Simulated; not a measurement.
# Hf/AlN/Zr: conductance against the thickness of the layer, part 4 of 6

Wanted: T(E), the conductance and its decay constant for Hf/AlN/Zr. The lower electrode is Hf hcp(0001), the upper one Zr hcp(0001); the barrier is AlN zinc blende(111) (whole bilayers). In the first transport cell, after relaxation, the nearest pair of electrode and barrier is Hf–N at 2.10 Å, along the normal, at the lower face and Zr–Al at 3.28 Å, at a slant, at the upper one. All share a net of side 3.2 Å, which strains the lower electrode by +0.0 %, the upper one by -0.9 % and the barrier by +2.9 %, against typed lattice constants near PBE's. The first steps treat the bulk electrodes alone.

PBE DFT, plane waves, PAW files (the session's first sound run).

So far, transmission at the Fermi level (a spin, zone mean): step 5 (the open system: T(E)) 9.5e-4. Also channels of the lower lead: step 5 0.708.

## (6) Conductance on a fine mesh, atomic planes in the barrier 4, gap between the electrodes 7.97 Å

Level of this step: PBE DFT, plane waves, PAW files; ballistic transmission by layer matching between semi-infinite leads.

System of this step: Hf/AlN/Zr. The cell holds 26 atoms: 11 Hf, 2 N, 2 Al and 11 Zr. Cell: a = 3.200 Å, b = 3.200 Å, c = 73.461 Å, α = 90.0°, β = 90.0°, γ = 120.0°. Regions: left electrode, 11 atoms (11 Hf); barrier, 4 atoms (2 N and 2 Al); right electrode, 11 atoms (11 Zr). Vacuum lies along c.

The conductance needs T(E) within ten thermal energies of the Fermi level, on steps under 1.5 kT, and a finer mesh (30×30), since the current can rest on few wavevectors.

The input, input.yaml:

```yaml
crystal:
  lattice:
    - [3.2, 0.0, 0.0]
    - [-1.6, 2.7712812921, 0.0]
    - [0.0, 0.0, 73.4612912302]
  atoms:
    - { symbol: Hf, position: [0.33333333, 0.66666667, 0.0952882788] }
    - { symbol: Hf, position: [0.0, 0.0, 0.1298546408] }
    - { symbol: Hf, position: [0.33333333, 0.66666667, 0.1644210029] }
    - { symbol: Hf, position: [0.0, 0.0, 0.1989873649] }
    - { symbol: Hf, position: [0.33333333, 0.66666667, 0.233553727] }
    - { symbol: Hf, position: [0.0, 0.0, 0.268120089] }
    - { symbol: Hf, position: [0.33333333, 0.66666667, 0.3026864511] }
    - { symbol: Hf, position: [0.0, 0.0, 0.3372528131] }
    - { symbol: Hf, position: [0.33333333, 0.66666667, 0.3718191752] }
    - { symbol: Hf, position: [0.0, 0.0, 0.4063855372] }
    - { symbol: Hf, position: [0.33333333, 0.66666667, 0.4422782441] }
    - { symbol: "N", position: [0.33333333, 0.66666667, 0.4708227701] }
    - { symbol: Al, position: [0.66666667, 0.33333333, 0.4788223372] }
    - { symbol: "N", position: [0.66666667, 0.33333333, 0.5047188462] }
    - { symbol: Al, position: [0.0, 0.0, 0.5138162223] }
    - { symbol: Zr, position: [0.33333333, 0.66666667, 0.5507582933] }
    - { symbol: Zr, position: [0.66666667, 0.33333333, 0.5850584952] }
    - { symbol: Zr, position: [0.33333333, 0.66666667, 0.6205755203] }
    - { symbol: Zr, position: [0.66666667, 0.33333333, 0.6560925454] }
    - { symbol: Zr, position: [0.33333333, 0.66666667, 0.6916095706] }
    - { symbol: Zr, position: [0.66666667, 0.33333333, 0.7271265957] }
    - { symbol: Zr, position: [0.33333333, 0.66666667, 0.7626436208] }
    - { symbol: Zr, position: [0.66666667, 0.33333333, 0.7981606459] }
    - { symbol: Zr, position: [0.33333333, 0.66666667, 0.833677671] }
    - { symbol: Zr, position: [0.66666667, 0.33333333, 0.8691946961] }
    - { symbol: Zr, position: [0.33333333, 0.66666667, 0.9047117212] }
kpoints:
  mp_grid: { grid: [12, 12, 1] }
scf:
  occupations: { method: fermi_dirac, width: 0.1 }
  max_iter: 150
hamiltonian:
  xc: pbe
output:
  transmission:
    kmesh: [30, 30]
    e_range: [-0.26, 0.27]
    de: 0.0375
    leads: [[4, 6], [20, 22]]
```

Command:

```sh
$ dft run input.yaml --threads 4 --pin off --max-ram 10240MiB --backend cpu --events-out ev --progress --plain --runs-dir out
```

Numbers of over 12 decimals in the logs are rounded to 6 here.

What it wrote:

```text
[...]
Crystal: 26 atoms, lattice volume = 651.462 Å³
Basis set: ecut = 420 eV, 12893 PW (Γ)
Bands: 261, of which v1, the nominal top of the filled ones, is band 217 counted from 1 (216 counted from 0)
Symmetry: 6 space group operations
[...]
k-points: 19 of 144 (time reversal used)
[...]
SCF iter   1: F=—  HF=-220803.295447 eV  |F-HF|=—  |Δ(HF+E_count)|=         —  Δρ=1.05e-2  dr2=2.85e2  ethr=1.77e-3  ⟨swp⟩=5.7  Hψ=17503  notcnv=0  defer=5
[...]
SCF iter  10: F=-220802.802949 eV  HF=-220802.802949 eV  |F-HF|=4.09e-8  |Δ(HF+E_count)|=   4.00e-8  Δρ=1.05e-6  dr2=4.70e-8  ethr=2.30e-11  ⟨swp⟩=13.1  Hψ=16509  notcnv=0
SCF 1 converged in 10 iterations: F = -220802.802949 eV  dr2 = 4.70e-8
[...]
transmission: 538 of 5278 steps passed
transmission: 1060 of 5278 steps passed
[...]
transmission: 5278 of 5278 steps passed
SCF converged after 10 iterations
Free energy (F): -220802.802949 eV
[...]
Internal energy: -220801.979448 eV  (E = F + TS)
E sigma→0 (E₀):  -220802.391198 eV
Entropy (-TS):   -0.823501 eV (-31.673 meV/atom)
Fermi energy:    12.954939 eV
[...]
--- Band table (eV; the first three rows and the last of 19) ---
  k-point 0: bands = [... 213 lower, 13.7625, 13.7625, 13.7694, 13.7694, 13.8175, 13.8175, 13.8311, 13.8332, ... 40 higher]
  k-point 1: bands = [... 213 lower, 13.5086, 13.5531, 13.5811, 13.6409, 13.6540, 13.6791, 13.6971, 13.7231, ... 40 higher]
  k-point 2: bands = [... 213 lower, 13.0261, 13.0550, 13.1354, 13.1912, 13.2550, 13.2658, 13.3259, 13.3327, ... 40 higher]
  k-point 18: bands = [... 213 lower, 12.0671, 12.2404, 12.5221, 12.7752, 12.8205, 12.8251, 12.9276, 12.9697, ... 40 higher]
--- Transmission ---
  basis      : 85 plane waves across, 58 finite elements along
  points     : 91, standing for a mesh of 30 x 30
  filling    : by the input's occupations and mesh, since the crystals that have channels conduct as metals do. If one of these is a semiconductor, that mesh has misplaced its level
[...]
filled         : 25.5 meV under the level at which it is neutral
    channels       : 6.733333e-1 a spin
    conductance    : 5.8186e14 S/m² at 300 K; may be off by some 0.1 % by where its bands' edges are placed, 7.5 % from the k-mesh, 1.9 % from the distance to neutral
    slowest decay  : 0.0548 /Å at (0.2000, 0.0000)
[...]
filled         : 40.5 meV under the level at which it is neutral
    channels       : 6.688889e-1 a spin
[...]
slowest decay  : 0.0307 /Å at (0.2000, 0.2000)
  junction   : crystal 0 to crystal 1, 20.27 to 50.20 Å
    transmission   : 1.638188e-2 a spin
    conductance    : 1.4289e13 S/m² at 300 K (1.4994e13 on every other point, 1.4304e13 on every other energy)
    error estimate : 0.1 % from the energy spacing and 6.6 % from band edges of the leads and from resonances (wavevectors taken as independent; lower de), 16.0 % from the k-mesh, 41.3 % from the steps of its leads' Hamiltonians or their offsets (lay more layers), 16.7 % from the distance to neutral
    resistance     : 6.8292e-2 Ω µm² beyond half of each lead's own
```

Elapsed: 9.8 min, on 4 threads of Arm Neoverse V1, shared host; peak memory 4.7 GiB; 27 min of CPU time.

This step gave:

- free energy: -220802.8029 eV
- Fermi energy: 12.95 eV
- transmission at the Fermi level (a spin, zone mean): 0.01638
- channels of the lower lead: 0.6733
- channels of the upper lead: 0.6689
- potential step in the lower lead: 32.2 meV
- ballistic conductance of the lower lead: 5.82e14 S/m²
- potential step in the upper lead: 19.4 meV
- ballistic conductance of the upper lead: 6.00e14 S/m²
- junction conductance: 1.43e13 S/m²
- error estimates by source, in the log's order: 0.1, 6.6, 16, 41.3, 16.7 %
- resistance-area product beyond the leads: 0.06829 Ω um²

One spin. Transmission, zone mean against energy, zero at the Fermi level:

| energy (eV) | transmission, zone mean |
| --- | --- |
| -0.260 | 0.0172 |
| -0.223 | 0.0167 |
| -0.185 | 0.0162 |
| -0.147 | 0.0149 |
| -0.110 | 0.0135 |
| -0.072 | 0.0132 |
| -0.035 | 0.0140 |
| 0.003 | 0.0164 |
| 0.040 | 0.0180 |
| 0.077 | 0.0224 |
| 0.115 | 0.0272 |
| 0.152 | 0.0280 |
| 0.190 | 0.0294 |
| 0.228 | 0.0344 |
| 0.265 | 0.0345 |

One spin. The open channels, zone mean by energy, zero at the Fermi level:

| energy (eV) | lower lead | upper lead |
| --- | --- | --- |
| -0.260 | 0.513 | 0.49 |
| -0.223 | 0.52 | 0.49 |
| -0.185 | 0.618 | 0.543 |
| -0.147 | 0.618 | 0.51 |
| -0.110 | 0.644 | 0.55 |
| -0.072 | 0.624 | 0.573 |
| -0.035 | 0.64 | 0.629 |
| 0.003 | 0.673 | 0.669 |
| 0.040 | 0.68 | 0.78 |
| 0.077 | 0.707 | 0.873 |
| 0.115 | 0.72 | 0.98 |
| 0.152 | 0.792 | 1.07 |
| 0.190 | 0.887 | 1.24 |
| 0.228 | 0.953 | 1.37 |
| 0.265 | 1.04 | 1.32 |

Transmission over k1 and k2. At 0.0025 eV from the Fermi level.

Ten even steps from '_' (0.000) to '@' (0.113), each cell a mean:
```
______________##..##____________________--====::====--..____
________________________________________==**##**++##**++::__
________________________________________::**##==..::==##++::
__________________________________________--****::__..##**==
****______________________________________####::++++::**==::
%%==______________________________________..--%%--##**##**--
..**__________________......__________________**..::==++++--
____________________..::**++++::..____________________....__
____________________::##==----==**--________________________
____________________::##--..____::++++..____________________
______________________====..______..++::____________________
______________________..**==..____..--##::__________________
________________________..==++--::::==##::__________________
____________________________::--******--..__________________
__--==++--..__--________________........__________________--
**--**####**--@@..________________________________________++
%%..++##--**==::%%##______________________________________##
..--++**..__--**++--________________________________________
__--**##::__..==##++..______________________________________
____--****##++**##**==______________________________________
______::==++==--++++--____________________==..==____________
__________..::##%%::______________________==##@@..__________
```
Columns: k1 (b1) from -0.5 to 0.467; rows upwards: k2 (b2) from -0.5 to 0.467.

G = 1.4e13 S/m² (1/G = 0.0700 Ω µm²). The largest error estimate is 41 %, from the leads' potential steps. In the worse lead the potential repeats within 32 meV, which the program flags as too much for a lead, so G carries that doubt. By hand, Landauer's formula with T at one energy: G = (e²/h) ΣT / A = 3.874e-5 S × 0.0328 / 8.868 Å² = 1.4e13 S/m², with T summed over both spins. The printed value averages T over the Fermi window and is 1.00 times this.

## (7) Conductance, 28 atoms

System of this step: Hf/AlN/Zr. The cell holds 28 atoms: 11 Hf, 3 N, 3 Al and 11 Zr. Its edges and angles: a = 3.200 Å, b = 3.200 Å, c = 75.984 Å, α = 90.0°, β = 90.0°, γ = 120.0°. Regions: left electrode, 11 atoms (11 Hf); barrier, 6 atoms (3 N and 3 Al); right electrode, 11 atoms (11 Zr). Vacuum lies along c.

Barrier layers are added or taken out in the middle, and the relaxed faces stay.

The input, input.yaml:

```yaml
crystal:
  lattice:
    - [3.2, 0.0, 0.0]
    - [-1.6, 2.7712812921, 0.0]
    - [0.0, 0.0, 75.9840169471]
  atoms:
    - { symbol: Hf, position: [0.33333333, 0.66666667, 0.0921246373] }
    - { symbol: Hf, position: [0.0, 0.0, 0.1255433705] }
    - { symbol: Hf, position: [0.33333333, 0.66666667, 0.1589621037] }
    - { symbol: Hf, position: [0.0, 0.0, 0.1923808368] }
    - { symbol: Hf, position: [0.33333333, 0.66666667, 0.22579957] }
    - { symbol: Hf, position: [0.0, 0.0, 0.2592183032] }
    - { symbol: Hf, position: [0.33333333, 0.66666667, 0.2926370364] }
    - { symbol: Hf, position: [0.0, 0.0, 0.3260557696] }
    - { symbol: Hf, position: [0.33333333, 0.66666667, 0.3594745028] }
    - { symbol: Hf, position: [0.0, 0.0, 0.392893236] }
    - { symbol: Hf, position: [0.33333333, 0.66666667, 0.4275942784] }
    - { symbol: "N", position: [0.33333333, 0.66666667, 0.4551911049] }
    - { symbol: Al, position: [0.66666667, 0.33333333, 0.4629250804] }
    - { symbol: "N", position: [0.66666667, 0.33333333, 0.4879618062] }
    - { symbol: Al, position: [0.0, 0.0, 0.4961294796] }
    - { symbol: "N", position: [0.0, 0.0, 0.5211625479] }
    - { symbol: Al, position: [0.33333333, 0.66666667, 0.5299578843] }
    - { symbol: Zr, position: [0.66666667, 0.33333333, 0.5656734511] }
    - { symbol: Zr, position: [0.0, 0.0, 0.5988348609] }
    - { symbol: Zr, position: [0.66666667, 0.33333333, 0.6331726945] }
    - { symbol: Zr, position: [0.0, 0.0, 0.667510528] }
    - { symbol: Zr, position: [0.66666667, 0.33333333, 0.7018483615] }
    - { symbol: Zr, position: [0.0, 0.0, 0.7361861951] }
    - { symbol: Zr, position: [0.66666667, 0.33333333, 0.7705240286] }
    - { symbol: Zr, position: [0.0, 0.0, 0.8048618621] }
    - { symbol: Zr, position: [0.66666667, 0.33333333, 0.8391996957] }
    - { symbol: Zr, position: [0.0, 0.0, 0.8735375292] }
    - { symbol: Zr, position: [0.66666667, 0.33333333, 0.9078753627] }
kpoints:
  mp_grid: { grid: [12, 12, 1] }
scf:
  occupations: { method: fermi_dirac, width: 0.1 }
  max_iter: 150
hamiltonian:
  xc: pbe
output:
  transmission:
    kmesh: [30, 30]
    e_range: [-0.26, 0.27]
    de: 0.0375
    leads: [[4, 6], [22, 24]]
```

What it wrote:

```text
[...]
Crystal: 28 atoms, lattice volume = 673.834 Å³
Basis set: ecut = 420 eV, 13333 PW (Γ)
Bands: 266, of which v1, the nominal top of the filled ones, is band 221 counted from 1 (220 counted from 0)
Symmetry: 6 space group operations
[...]
k-points: 19 of 144 (time reversal used)
[...]
SCF iter   1: F=—  HF=-221727.450979 eV  |F-HF|=—  |Δ(HF+E_count)|=         —  Δρ=1.03e-2  dr2=2.97e2  ethr=1.77e-3  ⟨swp⟩=5.8  Hψ=18112  notcnv=0  defer=13
[...]
SCF iter  11: F=-221726.952925 eV  HF=-221726.952925 eV  |F-HF|=1.34e-8  |Δ(HF+E_count)|=   4.25e-9  Δρ=5.71e-7  dr2=1.72e-8  ethr=2.26e-11  ⟨swp⟩=3.1  Hψ=10101  notcnv=0
SCF 1 converged in 11 iterations: F = -221726.952925 eV  dr2 = 1.72e-8
[...]
transmission: 583 of 5733 steps passed
transmission: 1150 of 5733 steps passed
[...]
transmission: 5733 of 5733 steps passed
SCF converged after 11 iterations
Free energy (F): -221726.952925 eV
[...]
Internal energy: -221726.130821 eV  (E = F + TS)
E sigma→0 (E₀):  -221726.541873 eV
Entropy (-TS):   -0.822104 eV (-29.361 meV/atom)
Fermi energy:    12.805603 eV
[...]
--- Band table (eV; the first three rows and the last of 19) ---
  k-point 0: bands = [... 217 lower, 13.6133, 13.6133, 13.6203, 13.6203, 13.6686, 13.6686, 13.6824, 13.6843, ... 41 higher]
  k-point 1: bands = [... 217 lower, 13.3587, 13.4040, 13.4322, 13.4920, 13.5047, 13.5298, 13.5482, 13.5737, ... 41 higher]
  k-point 2: bands = [... 217 lower, 12.8775, 12.9056, 12.9863, 13.0413, 13.1062, 13.1158, 13.1765, 13.1800, ... 41 higher]
  k-point 18: bands = [... 217 lower, 11.9321, 12.0911, 12.3725, 12.6251, 12.6713, 12.6750, 12.7775, 12.8207, ... 41 higher]
--- Transmission ---
  basis      : 85 plane waves across, 63 finite elements along
  points     : 91, standing for a mesh of 30 x 30
[...]
filled         : 24.0 meV under the level at which it is neutral
    channels       : 6.733333e-1 a spin
[...]
slowest decay  : 0.0560 /Å at (0.2000, 0.0000)
[...]
filled         : 40.6 meV under the level at which it is neutral
    channels       : 6.688889e-1 a spin
[...]
slowest decay  : 0.0308 /Å at (0.2000, 0.2000)
  junction   : crystal 0 to crystal 1, 19.12 to 52.72 Å
    transmission   : 1.193352e-3 a spin
[...]
resistance     : 9.3202e-1 Ω µm² beyond half of each lead's own
```

Wall time 10 min (4 threads); peak memory 4.8 GiB; 32 min of CPU time.

This step gave:

```yaml
free_energy: -221726.9529 eV
fermi_energy: 12.81 eV
transmission_at_the_fermi_level_a_spin_zone_mean: 0.001193
potential_step_in_the_lower_lead: 87 meV
potential_step_in_the_upper_lead: 20.1 meV
junction_conductance: 1.07e12 S/m²
error_estimates_by_source_in_the_log_s_order: 0.5, 8.7, 10.4, 74.1, 6.2 %
resistance_area_product_beyond_the_leads: 0.9320 Ω um²
```

One spin. Transmission, zone mean against energy, zero at the Fermi level:

| energy (eV) | transmission, zone mean |
| --- | --- |
| -0.260 | 0.00261 |
| -0.223 | 0.00255 |
| -0.185 | 0.00238 |
| -0.147 | 0.00198 |
| -0.110 | 0.00163 |
| -0.072 | 0.00144 |
| -0.035 | 0.00132 |
| 0.003 | 0.00119 |
| 0.040 | 0.00111 |
| 0.077 | 0.00106 |
| 0.115 | 0.00113 |
| 0.152 | 0.00141 |
| 0.190 | 0.00199 |
| 0.228 | 0.00254 |
| 0.265 | 0.00426 |

One spin. Open channels, zone mean against energy, zero at the Fermi level:

| energy (eV) | lower lead | upper lead |
| --- | --- | --- |
| -0.260 | 0.513 | 0.49 |
| -0.223 | 0.52 | 0.49 |
| -0.185 | 0.618 | 0.543 |
| -0.147 | 0.618 | 0.51 |
| -0.110 | 0.644 | 0.55 |
| -0.072 | 0.624 | 0.573 |
| -0.035 | 0.64 | 0.629 |
| 0.003 | 0.673 | 0.669 |
| 0.040 | 0.68 | 0.78 |
| 0.077 | 0.707 | 0.86 |
| 0.115 | 0.72 | 0.98 |
| 0.152 | 0.792 | 1.06 |
| 0.190 | 0.873 | 1.24 |
| 0.228 | 0.967 | 1.37 |
| 0.265 | 1.04 | 1.32 |

Transmission over k1 and k2. At 0.0025 eV from the Fermi level.

Values in units of 1e-2, 12 rows by 16 columns, each cell a mean:
```
0.0 0.0 0.0 0.0 0.0 0.0 0.0 0.0 0.0 0.0 0.1 0.3 0.3 0.3 0.2 0.0
0.0 0.0 0.0 0.0 0.0 0.0 0.0 0.0 0.0 0.0 0.0 0.2 0.3 0.1 0.2 0.2
0.1 0.0 0.0 0.0 0.0 0.0 0.0 0.0 0.0 0.0 0.0 0.1 0.3 0.2 0.3 0.3
0.1 0.0 0.0 0.0 0.0 0.0 0.2 0.2 0.0 0.0 0.0 0.0 0.1 0.2 0.2 0.2
0.0 0.0 0.0 0.0 0.0 0.4 1.2 1.0 0.8 0.4 0.0 0.0 0.0 0.0 0.0 0.0
0.0 0.0 0.0 0.0 0.0 0.3 1.0 0.2 0.2 0.9 0.4 0.0 0.0 0.0 0.0 0.0
0.0 0.0 0.0 0.0 0.0 0.0 0.6 0.9 0.4 0.6 1.1 0.1 0.0 0.0 0.0 0.0
0.0 0.1 0.0 0.0 0.0 0.0 0.0 0.3 0.7 1.0 0.6 0.1 0.0 0.0 0.0 0.0
0.2 0.3 0.3 0.2 0.1 0.0 0.0 0.0 0.0 0.0 0.0 0.0 0.0 0.0 0.0 0.1
0.2 0.3 0.1 0.2 0.3 0.1 0.0 0.0 0.0 0.0 0.0 0.0 0.0 0.0 0.0 0.0
0.0 0.2 0.2 0.2 0.3 0.2 0.0 0.0 0.0 0.0 0.0 0.0 0.0 0.0 0.0 0.0
0.0 0.0 0.1 0.2 0.3 0.1 0.0 0.0 0.0 0.0 0.0 0.1 0.1 0.0 0.0 0.0
```
Columns: k1 (b1) from -0.5 to 0.467; rows upwards: k2 (b2) from -0.5 to 0.467.

G = 1.1e12 S/m² (1/G = 0.934 Ω µm²), 0.075 times the step before of this kind. The largest error estimate is 74 %, from the leads' potential steps. In the worse lead the potential repeats within 87 meV, which the program flags as too much for a lead, so G carries that doubt.

(Continued in part 5 of 6.)

[Logs are printed without paths, hosts, clocks, repeated set-up lines and the standing remarks that a program may print on its own settings, such as how far it seeks lower states.]

[Hosts, paths, dates, database ids (printed as entryN), source tags and the programs' standing remarks are cut or masked in the printed files.]
